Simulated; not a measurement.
Structure optimisation: nickel, dhcp

All numbers below come from an electronic-structure code, DFT, PBE, plane waves (420 eV) with PAW, scalar-relativistic.

k-point mesh 14×14×4, Fermi-Dirac smearing 0.05 eV, starting moments 0.80 ×4 μB. Cell and atoms relax.

Starting structure:

```xyz
4
Lattice="2.4918 0.0000 0.0000 -1.2459 2.1579 0.0000 0.0000 0.0000 8.1381" Properties=species:S:1:pos:R:3 pbc="T T T"
Ni    0.0000    0.0000    0.0000
Ni    0.0000    0.0000    4.0690
Ni    0.0000    1.4386    2.0345
Ni    1.2459    0.7193    6.1036
```

Question: What cell does the relaxation end in?

Answer: P6_3/mmc (spin ignored) with a = 2.487 Å, c = 8.144 Å (c/a = 3.274); 10.91 Å³ per atom against 10.94 at the start (-0.3 %).

Question: How much energy does the relaxation gain?

Answer: 0.1 meV per atom.

Path of the relaxation (the plane waves are chosen anew near the end, which can shift the energy a little):

```json
{"step": "0", "E − E(final) (meV/atom)": "0.08", "V (Å³/atom)": "10.940", "P (GPa)": "-0.50", "max force (eV/Å)": "0.000"}
{"step": "1", "E − E(final) (meV/atom)": "0.02", "V (Å³/atom)": "10.926", "P (GPa)": "-0.26", "max force (eV/Å)": "0.000"}
{"step": "2", "E − E(final) (meV/atom)": "-0.01", "V (Å³/atom)": "10.910", "P (GPa)": "0.01", "max force (eV/Å)": "0.000"}
{"step": "3", "E − E(final) (meV/atom)": "0.00", "V (Å³/atom)": "10.910", "P (GPa)": "0.02", "max force (eV/Å)": "0.000"}
```

Question: Which magnetic state does it end in?

Answer: ferromagnetic, net 0.64 μB per atom; moments 0.69 ×2, 0.68 ×2 μB.

Run time: the PBE relaxation behind this (4 atoms in its input) took 1.9 min of wall time on one thread (processor not recorded). The program was a development build.
